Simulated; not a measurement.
Crystal: Se, diamond type, 2 atoms in the cell.

These are results of r²SCAN, all-electron LAPW, point nucleus, not measurements.

k-mesh 9×9×9 Γ-centred; Fermi–Dirac smearing of 0.1 eV; no spin polarisation.

```json
{"V (Å³/atom)": "29.209", "a (Å)": "6.1593", "E − E(min) (meV/atom)": "16.89", "P (GPa)": "3.01"}
{"V (Å³/atom)": "30.161", "a (Å)": "6.2256", "E − E(min) (meV/atom)": "3.97", "P (GPa)": "1.38"}
{"V (Å³/atom)": "31.114", "a (Å)": "6.2904", "E − E(min) (meV/atom)": "0.00", "P (GPa)": "-0.01"}
{"V (Å³/atom)": "32.066", "a (Å)": "6.3540", "E − E(min) (meV/atom)": "3.69", "P (GPa)": "-1.20"}
{"V (Å³/atom)": "33.018", "a (Å)": "6.4163", "E − E(min) (meV/atom)": "13.94", "P (GPa)": "-2.22"}
```

Q: Fit a third-order Birch–Murnaghan equation of state to the energies.

A: V₀ = 31.106 Å³/atom (a₀ = 6.290 Å), B₀ = 42.0 GPa, B₀′ = 4.07.

This cubic structure is a model: it isn't the usual form of the substance at ambient conditions, and such phases are metastable or hypothetical. The k-mesh is modest, so these values aren't fully converged in k.
